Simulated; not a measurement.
**6 guesses for Sn4H and where they end**

The calculation used an electronic-structure code, DFT PBE, scalar-relativistic, plane waves, PAW. All cells share a 420 eV cutoff and Γ-centred k meshes spaced about 0.3 Å⁻¹ or finer (0.25 for metals, 2π included). No spin polarisation in the final relaxations.

Each guess was relaxed in cell and atoms at zero pressure, within the symmetry of its start. Temperature and zero-point effects are left out. Coordination counts Sn atoms around H (those within 1.25 times the shortest such distance or 1.15 times the sum of covalent radii, 1.27 where that leaves under three; a plus sign parts nearer from farther groups; the shortest distance is added where it exceeds 1.18 times the sum of covalent radii).

```tsv
guess	made from	start group	V start (Å³/atom)	end group	V end (Å³/atom)	coordination at the end	gap on mesh (eV)	E over the lowest end (meV/atom)
1	random cell	I4/mmm	24.5	I4/mmm	24.7	H 4	0	152
2	a cell proposed by chemical analogy	P-43m	23.0	P-43m	23.8	H 4	0	158
3	random cell	I4/mmm	25.9	?	?	?	?	?
4	a cell proposed by chemical analogy	P-3m1	29.3	P-3m1	31.8	H 1	0	0
5	a cell proposed by chemical analogy	P-3m1	24.9	P-3m1	26.8	H 3+3 from 3.9 Å	0	2
6	random cell	P4/mmm	23.6	P4/mmm	27.4	H 2	0	81
```

Guess 3 as it starts:

```
Sn H
1.0
    -2.88085    2.88085    3.90089
     2.88085   -2.88085    3.90089
     2.88085    2.88085   -3.90089
Sn H
4 1
Direct
  0.16682 0.16682 0.00000
  0.83318 0.83318 0.00000
  0.75000 0.25000 0.50000
  0.25000 0.75000 0.50000
  0.50000 0.50000 0.00000
```

Q: Predict the end of this guess and its energy over the lowest end.

A: It ends in space group I4/mmm (No. 139), with a = 6.136 Å, c = 6.809 Å, 25.6 Å³/atom and no gap. It lies 127 meV/atom over the lowest end, above guess 6 and below guess 1. Counting Sn atoms around H, this end has H 2 and the lowest (guess 4) has H 1.

```xyz
5
Lattice="-3.0682 3.0682 3.4046 3.0682 -3.0682 3.4046 3.0682 3.0682 -3.4046" Properties=species:S:1:pos:R:3 pbc="T T T"
Sn    0.0000    0.0000    1.5059
Sn    0.0000    0.0000    5.3033
Sn    0.0000    3.0682    1.7023
Sn    3.0682    0.0000    1.7023
H     0.0000    0.0000    3.4046
```

Formation energies are uncorrected and refer to the elements' standard structures at the same level (H₂ as a molecule). The references include grey tin.

Q: Is the lowest end bound against the elements?

A: No: its formation energy is +0.09 eV/atom. A positive value: parting into the elements would lower its energy.

The k mesh leaves some 4 meV/atom of noise in the energy of each metallic cell. No dispersion correction is applied, so the spacing and binding between layers, chains or molecules are poorly described (P-3m1 at 31.8 Å³/atom), and this can change margins and order among such cells. The zero gap of P-3m1 at 31.8 Å³/atom may come from the functional, which often closes small gaps, or the cell may be a true semimetal. A magnetic state wasn't ruled out in cells without spin, among them P4/mmm, I4/mmm at 25.6 Å³/atom, I4/mmm at 24.7 Å³/atom, P-43m. With hydrogen, zero-point motion can shift formation energies by some tens of meV/atom. Cells relaxed within their symmetry can be saddle points. A lower structure may well exist outside this small set. Some candidate types were left out of the draw beforehand, so a known form may be missing.

Timing: 12 of the runs behind this (PBE cell relaxation; inputs of 5 to 10 atoms) took 9.1 s to 6.5 min of wall time each (median 31 s), on one thread of Intel Xeon 6975P-C (Granite Rapids). Launch command: `dft run input.yaml --threads 1 --pin off --max-ram 2560MiB --backend cpu --events-out ev --progress --plain --runs-dir out`. The hosts were shared with other jobs. The program was a development build.
